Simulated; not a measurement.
The elements of this relaxed trial crystal are hidden behind letters.

```
lattice vectors (Å)
   7.5135   -1.6129    0.0000
   7.5135    1.6129    0.0000
  -3.1724    0.0000    6.4806
fractional positions
X 0.0000 0.0000 0.0000
X 0.7450 0.7450 0.7199
X 0.2550 0.2550 0.2801
Z 0.6363 0.6363 0.9611
Z 0.3637 0.3637 0.0389
Z 0.8843 0.8843 0.5737
Z 0.1157 0.1157 0.4263
```

Computed with DFT PBE, scalar-relativistic, plane waves, PAW. The final run on the 7-atom cell used 420 eV, a Γ-centred 10×10×6 mesh, 0.10 eV smearing and no spin polarisation.

- Space group: C2/m (No. 12)
- Conventional cell: a = 15.027 Å, b = 3.226 Å, c = 7.215 Å, β = 116.1°
- Volume per atom: 22.44 Å³
- Density: 4.11 g/cm³
- Energy over the elements: −0.86 eV/atom
- Gap on the 10×10×6 mesh of the 7-atom cell: 0 eV (a metal)

Energies are uncorrected and count from the elements' standard states at the same level.

Problem. X is an s-block element of period 3 and Z is a p-block element of period 4. Which elements are they?

Solution. X = Mg, Z = Se, so the formula is Mg3Se4. Density times volume gives a mean mass of 4.11 × 22.44/1.6605 = 55.5 u per atom, and this set has 55.5 u. Mg on a site of symmetry 2/m is surrounded by 6 Se at 2.72–2.79 Å, 2 Mg at 3.23 Å and 2 Mg at 3.46 Å; around Mg on a site of symmetry m lie 6 Se at 2.69–2.86 Å, 2 Mg at 3.23 Å and 3 Mg at 3.46–3.62 Å; Se on its first site is surrounded by 5 Mg at 2.72–2.86 Å; 1 more site not described. Other sets within the hints have nearly the same mass, so mass alone doesn't settle it; this one was computed.

Symmetry constrained the relaxation, so the result can be a saddle point. Another cell of the same search, in P-3m1, lies 140 meV/atom lower, so this cell isn't the stable form at this level.

Cost: 3 of the runs behind this (PBE cell relaxation; inputs of 7 atoms) took 2.2 to 10 min of wall time each, on one thread of Arm Neoverse V2. Launch command: `dft run input.yaml --threads 1 --pin off --max-ram 2560MiB --backend cpu --events-out ev --progress --plain --runs-dir out`. The hosts were shared with other jobs. The program was a development build.
